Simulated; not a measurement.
# TiS: from a first guess to the relaxed zincblende type

First guess:

```xyz
2
Lattice="0.0000 2.7170 2.7170 2.7170 0.0000 2.7170 2.7170 2.7170 0.0000" Properties=species:S:1:pos:R:3 pbc="T T T"
Ti    0.0000    0.0000    0.0000
S     1.3585    1.3585    1.3585
```

Level of theory: DFT, PBE, PAW with the program's default frozen-core files, scalar-relativistic.

Cell and atoms relax within the symmetry of the start on a 11×11×11 k mesh with 0.05 eV Fermi–Dirac smearing.

The start is built from a prototype, known or not as a phase of this compound; the cutoff is 420 eV.

What is the pressure of the first guess?

0.54 GPa.

What does it relax to?

a = 5.445 Å, b = 5.445 Å, c = 5.445 Å, α = 90.00°, β = 90.00°, γ = 90.00° (conventional cell), 20.18 Å³ per atom:
```cif
data_structure
_symmetry_space_group_name_H-M 'F-43m'
_symmetry_Int_Tables_number 216
_cell_length_a 5.4447
_cell_length_b 5.4447
_cell_length_c 5.4447
_cell_angle_alpha 90.000
_cell_angle_beta 90.000
_cell_angle_gamma 90.000
_cell_volume 161.41
loop_
_atom_site_label
_atom_site_type_symbol
_atom_site_symmetry_multiplicity
_atom_site_Wyckoff_symbol
_atom_site_fract_x
_atom_site_fract_y
_atom_site_fract_z
_atom_site_occupancy
Ti1 Ti 4 a 0.00000 0.00000 0.00000 1
S1 S 4 d 0.25000 0.25000 0.75000 1
```

How much energy does the relaxation release?

0 meV/atom.

The run behind this (2 atoms in its input) took 8.6 s (wall time) on one thread (processor not recorded). The program was a development build.
